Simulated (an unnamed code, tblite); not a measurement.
RbH: GFN1-xTB, run from Python

These are simulated results from tblite 0.8.0, not measurements. The cell was built from a prototype and was relaxed with r2SCAN in plane waves (unnamed code). It may be hypothetical. It is a single sheet, repeated along a and b, with vacuum along c. All runs are without spin polarisation.

The sheet's in-plane cell has a = 4.769 Å, b = 4.769 Å (γ = 120.0°), and its outermost atoms lie 0.00 Å apart along the normal. Rb has 3 H at 2.75 Å; H has 3 Rb at 2.75 Å.

tblite solves periodic systems at the zone centre alone, so the script builds a cluster of 2×2×1 conventional cells (8 atoms), which folds in a coarse mesh of k points.

Input script:

```python
import json
from ase import Atoms
from ase.build import make_supercell
from ase.units import Bohr, GPa, Hartree
from tblite.interface import Calculator

atoms = Atoms(['Rb', 'H'],
              cell=[[4.769039, 0.0, 0.0], [-2.384519, 4.130109, -0.0], [0.0, -0.0, 24.6]],
              scaled_positions=[[0.333333, 0.666667, 0.333278], [0.666667, 0.333333, 0.333389]],
              pbc=True)
cluster = make_supercell(atoms, [[2, 0, 0], [0, 2, 0], [0, 0, 1]])
calc = Calculator('GFN1-xTB', cluster.numbers, cluster.positions / Bohr, lattice=cluster.cell[:] / Bohr, periodic=cluster.pbc)
calc.set('temperature', 0.02 / Hartree)
calc.set('max-iter', 150)
res = calc.singlepoint()
levels = res.get('orbital-energies') * Hartree
nv = round(res.get('orbital-occupations').sum() / 2)
cells = len(cluster) // len(atoms)
out = {'energy_per_cell': res.get('energy') * Hartree / cells, 'homo': levels[nv - 1], 'lumo': levels[nv],
       'stress': (-res.get('virial') * Hartree / cluster.get_volume() / GPa).tolist(), 'charges': res.get('charges')[:len(atoms)].tolist(), 'electrons': 2 * nv / cells}
json.dump(out, open('results.json', 'w'))
for key, value in out.items():
    print(key, value)
```

Command: `python run.py`.

What it printed:

```
------------------------------------------------------------
  cycle        total energy    energy error   density error
------------------------------------------------------------
      1     -3.400151166704  -3.3961434E+00   4.8672554E-01
      2     -2.919104808306   4.8104636E-01   4.6829269E-01
      3     -3.513022316626  -5.9391751E-01   2.1345899E-01
      4     -3.658916803438  -1.4589449E-01   6.1473929E-03
      5     -3.659238858494  -3.2205506E-04   1.9129867E-04
      6     -3.659233527043   5.3314512E-06   8.2434027E-04
      7     -3.659238788111  -5.2610681E-06   1.5216797E-04
      8     -3.659238998057  -2.0994576E-07   2.1755846E-06
------------------------------------------------------------

energy_per_cell -24.893241232888233
homo -3.0226333431681733
lumo 0.8797329193052951
stress [[-0.17638145584500348, -0.0014774093780925833, 2.3447308864104126e-08], [-0.0014774093780925927, -0.17808729091391587, -1.3491491122652686e-08], [2.3447308864111716e-08, -1.3491491122632112e-08, 0.05136420428322679]]
charges [0.35834828250636974, -0.3582659290711438]
electrons 2.0
```

The cycle table is in hartree for the whole cluster, and the lines after it are in eV (the energy for one cell). The printed stress is in GPa and positive in compression, and the pressure is its mean diagonal, here averaged over the vacuum too.

GFN1-xTB gives a gap of 3.90 eV. On the same cell, plane-wave PBE (unnamed code, 6×6×1 k points and the special points) gives a gap of 2.86 eV and r2SCAN a gap of 3.40 eV; on shared hosts these took about 6.2 and 23 core-seconds on the 2-atom cell. Semilocal gaps usually lie below measured ones. xTB was fitted to molecules, so gaps, charges and pressures of solids can be far off, and the gap also depends on the size of the cluster.

xTB was fitted mostly to molecules, and a small cluster samples few k points, so gaps, pressures and kinks along a curve can be far from a solid's.
